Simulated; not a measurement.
## InP: pressure against volume per atom

Results calculated with an electronic-structure code, not measured. Periodic Kohn-Sham DFT of a crystal at fixed atoms; pressure and stress are positive in compression; the energy is the free energy less that of spherical unpolarised free atoms; site moments are those in the method's own spheres, positive along +z.

Cell of the first row (space group Fm-3m, No. 225):
```
cell vectors (Å)
   0.0000     2.7145     2.7145
   2.7145     0.0000     2.7145
   2.7145     2.7145     0.0000
atoms (fractions of the cell vectors)
In  0.00000  0.00000  0.00000
P   0.50000  0.50000  0.50000
```

Settings of every row: method frozen-core PAW; functional PBE; relativity scalar; k mesh 14x14x14; filling fermi-dirac; smearing width 0.08 eV; wave cutoff 420 eV; paw set soft_2.

Atom start moment: 0 on all atoms.

Limits: the cell comes from a prototype or a list of computed structures and needn't be the stable phase.

```
row  volume per atom (Å³)  pressure (GPa)
  1                20.001           5.232
  2                20.841           1.562
  3                21.267           0.004
  4                21.692               ?
  5                22.543            -3.7
```

Question: what pressure should row 4 give?

Worked fit of pressure. Take u = (V_r/V)^(2/3) − 1 with V_r = 21.054 Å³ an atom, which is twice the finite (Eulerian) strain; such expansions in the strain, on which the Birch-Murnaghan equation of state is built, carry the rest volume and the bulk modulus. The shown rows have u = 0.0348, 0.0068, -0.00669, -0.04453. Least squares give pressure = 0.7606 + 116.047 × u + 356.82 × u² GPa; a straight line predicts inner rows, each left out in turn, worse (root mean square 0.36 against 0.0083 GPa). The rows lie off it by 0.001, -0.004, 0.004, -0.001. The pressure vanishes at u = -0.0067, or V = 21.27 Å³ an atom, and there the bulk modulus at fixed shape and fractions is B = −V dP/dV = (2/3)(1 + u) dP/du = 73.7 GPa. The withheld row has u = -0.01971, so the fit gives 0.7606 + 116.047 × (-0.01971) + 356.82 × (-0.01971)² = -1.388 GPa.

The calculation gave -1.382 GPa. The fit lies 0.006 GPa (0.067 % of the column's range) below it; its largest miss of a shown row is 0.004 GPa.

Cost: 5 timed runs behind this (inputs of 2 atoms) took 2.8 to 12 s of wall time each (median 2.9 s), on one thread (processor not recorded). Launch command: `dft run input.yaml --threads 1 --pin off --max-ram 2048MiB --backend cpu --events-out ev --progress --plain --runs-dir out`. The program was a development build.
